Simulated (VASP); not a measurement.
# Ni (Fd-3m) in VASP: notebook, part 2 of 3

VASP 6.6.1. Earlier steps stand in the parts before.

## Step 3: Single point, PBEsol

This run uses another cell than the first one, of 17.53 Å³/atom, 1.120 times its volume.

The input, INCAR:

```
PREC = Accurate
ENCUT = 520
EDIFF = 1E-6
ISMEAR = -1
SIGMA = 0.1
LREAL = False
LASPH = True
NELM = 80
ALGO = Fast
ISIF = 2
LWAVE = False
LCHARG = False
GGA = PS
NBANDS = 17
```

The input, KPOINTS:

```
regular mesh
0
Gamma
  12 12 12
```

The input, POSCAR:

```
Ni
1.0
    0.0000000000      2.5978205082      2.5978205082
    2.5978205082      0.0000000000      2.5978205082
    2.5978205082      2.5978205082      0.0000000000
Ni
2
Direct
    0.1250000000      0.1250000000      0.1250000000
    0.8750000000      0.8750000000      0.8750000000
```

Potentials or basis: VASP PAW PBE potentials, release 64 (Ni).

Command:

```
cat potpaw_PBE.64/Ni/POTCAR > POTCAR
mpirun -np 1 vasp_std > vasp.out
```

OUTCAR:

```text
PREC = Accurate
   ENCUT = 520
   EDIFF = 1E-6
   ISMEAR = -1
   LREAL = False
   LASPH = True
   NELM = 80
   ISIF = 2
   GGA = PS

 ion  position               nearest neighbor table
   1  0.125  0.125  0.125-   2 2.25   2 2.25   2 2.25   2 2.25
   2  0.875  0.875  0.875-   1 2.25   1 2.25   1 2.25   1 2.25

  LATTYP: Found a face centered cubic cell.
 ALAT       =     5.1956410164

  Lattice vectors:

 A1 = (   0.0000000000,   2.5978205082,   2.5978205082)
 A2 = (   2.5978205082,   0.0000000000,   2.5978205082)
 A3 = (   2.5978205082,   2.5978205082,   0.0000000000)

Analysis of symmetry for initial positions (statically):
=====================================================================
 Subroutine PRICEL returns:
 Original cell was already a primitive cell.

 Routine SETGRP: Setting up the symmetry group for a
 face centered cubic supercell.

 Subroutine GETGRP returns: Found 48 space group operations
 (whereof 12 operations were pure point group operations)
 out of a pool of 48 trial point group operations.

The static configuration has the point symmetry D_3d.
 The point group associated with its full space group is O_h .

Analysis of symmetry for dynamics (positions and initial velocities):
=====================================================================
 Subroutine PRICEL returns:
 Original cell was already a primitive cell.

 Routine SETGRP: Setting up the symmetry group for a
 face centered cubic supercell.

 Subroutine GETGRP returns: Found 48 space group operations
 (whereof 12 operations were pure point group operations)
 out of a pool of 48 trial point group operations.

The dynamic configuration has the point symmetry D_3d.
 The point group associated with its full space group is O_h .

 Subroutine INISYM returns: Found 48 space group operations
 (whereof 12 operations are pure point group operations),
 and found     1 'primitive' translations

----------------------------------------------------------------------------------------

                                     Primitive cell

  volume of cell :      35.0637

  direct lattice vectors                    reciprocal lattice vectors
     0.000000000  2.597820508  2.597820508    -0.192469033  0.192469033  0.192469033
     2.597820508  0.000000000  2.597820508     0.192469033 -0.192469033  0.192469033
     2.597820508  2.597820508  0.000000000     0.192469033  0.192469033 -0.192469033

  length of vectors
     3.673872995  3.673872995  3.673872995     0.333366143  0.333366143  0.333366143

  position of ions in fractional coordinates (direct lattice)
     0.125000000  0.125000000  0.125000000
     0.875000000  0.875000000  0.875000000

  ion indices of the primitive-cell ions
   primitive index   ion index
                 1           1
                 2           2

----------------------------------------------------------------------------------------

 KPOINTS: regular mesh

Automatic generation of k-mesh.
 Grid dimensions read from file:
 generate k-points for:   12   12   12

 Generating k-lattice:

  Cartesian coordinates                     Fractional coordinates (reciprocal lattice)
    -0.016039086  0.016039086  0.016039086     0.083333333  0.000000000  0.000000000
     0.016039086 -0.016039086  0.016039086     0.000000000  0.083333333  0.000000000
     0.016039086  0.016039086 -0.016039086     0.000000000  0.000000000  0.083333333

  Length of vectors
     0.027780512  0.027780512  0.027780512

  Shift w.r.t. Gamma in fractional coordinates (k-lattice)
     0.000000000  0.000000000  0.000000000

 Subroutine IBZKPT returns following result:
 ===========================================

 Found     72 irreducible k-points:

 Following reciprocal coordinates:
            Coordinates               Weight
  0.000000  0.000000  0.000000      1.000000
  0.083333  0.000000  0.000000      8.000000
  0.166667  0.000000  0.000000      8.000000
  0.250000  0.000000  0.000000      8.000000
  0.333333  0.000000  0.000000      8.000000
  0.416667  0.000000  0.000000      8.000000
[... 16 lines left out ...]
  0.500000  0.166667  0.000000     24.000000
 -0.416667  0.166667  0.000000     24.000000
 [... further k-points ...]
   k-points           NKPTS =     72   k-points in BZ     NKDIM =     72   number of bands    NBANDS=     17
   number of dos      NEDOS =    301   number of ions     NIONS =      2
   total plane-waves  NPLWV =  21952
   dimension x,y,z NGX =    28 NGY =   28 NGZ =   28
   dimension x,y,z NGXF=    56 NGYF=   56 NGZF=   56
   ions per type =               2
   NGX,Y,Z   is equivalent  to a cutoff of  12.67, 12.67, 12.67 a.u.
   NGXF,Y,Z  is equivalent  to a cutoff of  25.34, 25.34, 25.34 a.u.
 SYSTEM =  unknown system
   PREC   = accura    normal or accurate (medium, high low for compatibility)
   ISTART =      0    job   : 0-new  1-cont  2-samecut
   ICHARG =      2    charge: 1-file 2-atom 10-const
   ISPIN  =      1    spin polarized calculation?
   LNONCOLLINEAR =      F non collinear calculations
   LSORBIT =      F    spin-orbit coupling
   LASPH  =      T    aspherical Exc in radial PAW
   ENCUT  =  520.0 eV  38.22 Ry    6.18 a.u.   6.83  6.83  6.83*2*pi/ulx,y,z
   NELM   =     80;   NELMIN=  2; NELMDL= -5     # of ELM steps
   EDIFF  = 0.1E-05   stopping-criterion for ELM
   LREAL  =      F    real-space projection
   EDIFFG = 0.1E-04   stopping-criterion for IOM
   NSW    =      0    number of steps for IOM
   IBRION =     -1    ionic relax: 0-MD 1-quasi-New 2-CG
   NFREE  =      0    steps in history (QN), initial steepest desc. (CG)
   ISIF   =      2    stress and relaxation
   ISYM   =      2    0-nonsym 1-usesym 2-fastsym
   POTIM  = 0.5000    time-step for ionic-motion
   TEBEG  =    0.0;   TEEND  =   0.0 temperature during run
   PSTRESS=    0.0 pullay stress
   NELECT =      20.0000    total number of electrons
   NUPDOWN=      -1.0000    fix difference up-down
   EMIN   =  10.00;   EMAX   =-10.00  energy-range for DOS
   EFERMI =   0.00;   METHOD = LEGACY
   ISMEAR =    -1;   SIGMA  =   0.10  broadening in eV -4-tet -1-fermi 0-gaus
   EFERMI_NEDOS =   21; number of points for ismear=-14 and -15
   IALGO  =     68    algorithm
   IMIX   =      4    mixing-type and parameters
     AMIX     =   0.40;   BMIX     =  1.00
     AMIX_MAG =   1.60;   BMIX_MAG =  1.00
  volume/ion in A,a.u.               =      17.53       118.31
  Fermi-wavevector in a.u.,A,eV,Ry     =   1.357685  2.565653 25.079736  1.843309
  Thomas-Fermi vector in A             =   2.484582
   LORBIT       =      0    0 simple, 1 ext, 2 COOP (PROOUT), +10 PAW based schemes
   GGA     = PS    functional components
   LHFCALC =     F    Hartree Fock is set to
   AEXX    =    0.0000 exact exchange contribution
   IVDW    =     0    specifies the selected vdW correction
   LEPSILON=     F    determine dielectric tensor
   LRPA    =     F    only Hartree local field effects (RPA)
 non-spin polarized calculation
 RMM-DIIS sequential band-by-band and
  energy-cutoff  :      520.00
  volume of cell :       35.06
 maximum number of plane-waves:       960
   NGX = 13   NGY = 13   NGZ = 13

 number of electron      20.0000022 magnetization

 Free energy of the ion-electron system (eV)
  ---------------------------------------------------
  ext. energy  EPLUGINS =         0.00000000
  ---------------------------------------------------
  free energy    TOTEN  =        -9.40746833 eV

  energy without entropy =       -9.18651238  energy(sigma->0) =       -9.29699035

 E-fermi :   3.7965     XC(G=0): -10.5598

 val. band max:        3.7947927881   @ k =  -0.2500   0.4167   0.1667
 cond. band min:       3.7969399012   @ k =  -0.1667   0.1667   0.0000
 fundamental gap:      0.0021471131
 Fermi energy:         3.7965010550

 k-point     1 :       0.0000    0.0000    0.0000
  band No.  band energies     occupation
      1      -2.3067      2.00000
      2       1.4330      2.00000
      3       1.4330      2.00000
      4       1.4486      2.00000
      5       1.4486      2.00000
      6       1.4486      2.00000
[... 9 lines left out ...]
     16      15.8041      0.00000
     17      15.8041      0.00000
[... 441 lines left out ...]
 k-point    24 :      -0.4167    0.1667    0.0000
  band No.  band energies     occupation
      1       0.6879      2.00000
      2       1.1704      2.00000
      3       1.3368      2.00000
      4       1.4661      2.00000
      5       1.7018      2.00000
      6       1.8701      2.00000
[... 9 lines left out ...]
     16      17.7746      0.00000
     17      18.4698      0.00000

 [... further k-points ...]

------------------------ aborting loop because EDIFF is reached ----------------------------------------

  FORCE on cell =-STRESS in cart. coord.  units (eV):
  Direction    XX          YY          ZZ          XY          YZ          ZX
  --------------------------------------------------------------------------------------
  -------------------------------------------------------------------------------------
  Total       -2.0089673     -2.0089673     -2.0089673     -0.0000000     -0.0000000      0.0000000
  in kB      -91.7964801    -91.7964801    -91.7964801     -0.0000000     -0.0000000      0.0000000
  external PRESSURE =     -91.7964801 kB  Pullay stress =       0.0000000 kB

 VOLUME and BASIS-vectors are now :
 -----------------------------------------------------------------------------
  energy-cutoff  :      520.00
  volume of cell :       35.06
      direct lattice vectors                 reciprocal lattice vectors
     0.000000000  2.597820508  2.597820508    -0.192469033  0.192469033  0.192469033
     2.597820508  0.000000000  2.597820508     0.192469033 -0.192469033  0.192469033
     2.597820508  2.597820508  0.000000000     0.192469033  0.192469033 -0.192469033

 POSITION                                       TOTAL-FORCE (eV/Angst)
 -----------------------------------------------------------------------------------
      0.64946      0.64946      0.64946        -0.000000     -0.000000     -0.000000
      4.54619      4.54619      4.54619         0.000000      0.000000      0.000000
 -----------------------------------------------------------------------------------
    total drift:                                0.000000      0.000000     -0.000000

  FREE ENERGIE OF THE ION-ELECTRON SYSTEM (eV)
  ---------------------------------------------------
  free  energy   TOTEN  =        -9.4074683297 eV

  energy  without entropy=       -9.1865123795  energy(sigma->0) =       -9.29699035
```

OSZICAR:

```text
N       E                     dE             d eps       ncg     rms          rms(c)
DAV:   1     0.915399975313E+02    0.91540E+02   -0.94039E+03  2456   0.148E+03
DAV:   2    -0.795239111865E+01   -0.99492E+02   -0.93030E+02  2473   0.241E+02
DAV:   3    -0.111147835380E+02   -0.31624E+01   -0.30867E+01  2770   0.585E+01
DAV:   4    -0.111506591213E+02   -0.35876E-01   -0.35861E-01  3074   0.555E+00
DAV:   5    -0.111514732009E+02   -0.81408E-03   -0.81406E-03  2923   0.752E-01    0.122E+01
RMM:   6    -0.113285232745E+02   -0.17705E+00   -0.15771E+01  2717   0.524E+01    0.143E+01
RMM:   7    -0.941853326344E+01    0.19100E+01   -0.43851E+00  2660   0.285E+01    0.172E+00
RMM:   8    -0.940972923609E+01    0.88040E-02   -0.12601E-02  2762   0.119E+00    0.462E-01
RMM:   9    -0.940755409595E+01    0.21751E-02   -0.44315E-03  2949   0.641E-01    0.201E-01
RMM:  10    -0.940742393563E+01    0.13016E-03   -0.17888E-03  3087   0.467E-01    0.735E-02
RMM:  11    -0.940746161991E+01   -0.37684E-04   -0.60030E-04  3049   0.212E-01    0.292E-02
RMM:  12    -0.940746427465E+01   -0.26547E-05   -0.11892E-04  3278   0.862E-02    0.184E-02
RMM:  13    -0.940746801515E+01   -0.37405E-05   -0.21741E-05  3150   0.320E-02    0.386E-03
RMM:  14    -0.940746832974E+01   -0.31458E-06   -0.24419E-06  1739   0.129E-02
   1 F= -.94074683E+01 E0= -.92969904E+01  d E =-.220956E+00
```

stdout:

```text
POSCAR found type information on POSCAR Ni
 POSCAR found :  1 types and       2 ions
 scaLAPACK will be used
 -----------------------------------------------------------------------------
|                                                                             |
|                                                                             |
|     You enforced a specific xc type in the INCAR file but a different       |
|     I HOPE YOU KNOW WHAT YOU ARE DOING!                                     |
|                                                                             |
 -----------------------------------------------------------------------------

 LDA part: xc-table for (Slater+PW92), standard interpolation
 POSCAR, INCAR and KPOINTS ok, starting setup
 FFT: planning ... GRIDC
 FFT: planning ... GRID_SOFT
 FFT: planning ... GRID
 WAVECAR not read
 entering main loop
```

Wall time 24 s (1 thread of Intel Xeon 6975P-C (Granite Rapids), shared host); peak memory 0.17 GiB.

Results:

```
Free energy            : -9.4075 eV
Pressure               : -9.2 GPa
Band gap on the k mesh : none (metal or under the smearing width)
```

Levels at points of the mesh, in eV from the Fermi level:
```csv
k point,band 6,band 7,band 8,band 9,band 10,band 11,band 12,band 13,band 14,band 15
"(0.00, 0.00, 0.00)",-2.35,-0.99,-0.99,-0.99,-0.08,-0.08,11.36,11.36,11.36,12.01
"(0.50, 0.00, 0.00)",-2.25,-1.16,-0.68,-0.68,-0.22,-0.22,0.82,8.33,8.33,12.05
"(0.50, 0.50, 0.00)",-1.90,-1.17,-1.17,-0.10,-0.10,1.29,1.29,4.48,4.48,9.13
```

Caveat: the PAW data sets were made with another functional, which shifts forces and pressure a little; the run has no spin polarisation.

(Part 2 of 3 ends here.)
